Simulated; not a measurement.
The elements of this relaxed trial crystal are hidden behind letters.

```
lattice vectors (Å)
   2.7774    0.0000    0.0000
  -1.3887    2.4053    0.0000
   0.0000    0.0000   20.5847
fractional positions
X 0.3333 0.6667 0.1356
X 0.3333 0.6667 0.3644
X 0.3333 0.6667 0.7500
X 0.6667 0.3333 0.2500
X 0.6667 0.3333 0.6356
X 0.6667 0.3333 0.8644
Z 0.3333 0.6667 0.9525
Z 0.3333 0.6667 0.5475
Z 0.6667 0.3333 0.0475
Z 0.6667 0.3333 0.4525
```

These are results of an electronic-structure code, DFT PBE, scalar-relativistic, plane waves, PAW, not measurements. The final run on the 10-atom cell used 420 eV, a Γ-centred 18×18×2 mesh, 0.10 eV smearing and no spin polarisation.

| Property | Result |
| --- | --- |
| Space group | P6_3/mmc (No. 194) |
| Conventional cell | a = 2.777 Å, c = 20.585 Å |
| Volume per atom | 13.75 Å³ |
| Density | 4.79 g/cm³ |
| Energy over the elements | −0.11 eV/atom |
| Gap on the 18×18×2 mesh of the 10-atom cell | 0 eV (a metal) |

Energies are uncorrected and count from the elements' standard states at the same level.

Task: X is a p-block element of period 3 and Z is a d-block element of period 4. Which elements are they?

Result: X = Al, Z = Ni, so the formula is Al3Ni2. Density times volume gives a mean mass of 4.79 × 13.75/1.6605 = 39.7 u per atom, and this set has 39.7 u. Al on a site of symmetry 3m is surrounded by 3 Ni at 2.42 Å and 9 Al at 2.78–2.85 Å; Al on a site of symmetry -6m2 has 12 Al at 2.78–2.85 Å; around Ni lie 3 Al at 2.42 Å, 3 Ni at 2.53 Å and 6 Ni at 2.78 Å. Other sets within the hints have nearly the same mass, so mass alone doesn't settle it; this one was computed.

Trial moments died out on the coarse mesh, so the last step has no spin; another magnetic start might hold. A structure relaxed within its symmetry needn't be a true minimum. Another cell of Al3Ni2 relaxed alike, in P6_3/mmc, lies 247 meV/atom lower, so this cell isn't the stable form at this level.

Wall-clock times with 10 atoms in the input, where recorded: PBE single point, 6.2 s; PBE cell relaxation (3 runs), 33 to 83 s each. They ran on one thread of Intel Xeon 6975P-C (Granite Rapids). Launch command: `dft run input.yaml --threads 1 --pin off --max-ram 2560MiB --backend cpu --events-out ev --progress --plain --runs-dir out`. This isn't a like-for-like benchmark. The hosts were shared with other jobs. The program was a development build.
